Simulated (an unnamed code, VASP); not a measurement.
Two plane-wave programs on Mg

```
Mg
1.0
     0.00000    2.13885    2.13885
     2.13885    0.00000    2.13885
     2.13885    2.13885    0.00000
Mg
1
Direct
  0.00000 0.00000 0.00000
```

Alike in both runs: task relaxation of cell and atoms; functional PBE; k mesh 13 × 13 × 13; occupations fermi-dirac, width 0.08 eV; no spin polarisation.

|  | VASP | unnamed code |
| --- | --- | --- |
| version | VASP 6.6.1 | unnamed code |
| potentials or method | VASP PAW PBE potentials, release 64 (Mg) | PAW with the unnamed code's default frozen-core files, scalar-relativistic |
| plane-wave cutoff (eV) | 600 | 420 |
| valence electrons in the cell | 2 | 10 |

|  | VASP | unnamed code | unnamed code less VASP |
| --- | --- | --- | --- |
| relaxed volume (Å³/atom) | 23.05 | 23.12 | +0.074 |
| relaxed cell length with the largest relative difference (Å) | 3.194 | 3.198 | +0.0034 |
| energy change over the relaxation (meV/atom) | -77 | -80 | -2.5 |

The two sets of potentials don't hold the same shells in valence.

Caveats: the volume moved by over 15 % (VASP).

Time and hardware:

|  | VASP | unnamed code |
| --- | --- | --- |
| wall time | not given | 2.8 s |
| run on | 1 core | 1 thread |
| processor | Intel Xeon Platinum 8375C (Ice Lake) | not recorded |
| launch command | `mpirun -np 1 vasp_std > vasp.out` | `dft run input.yaml --threads 1 --pin off --max-ram 2048MiB --backend cpu --events-out ev --progress --plain --runs-dir out` |

Each run was timed once on a shared host, so it is rough. The unnamed code's time covers its whole relaxation, of 5 steps. The unnamed code was a development build.
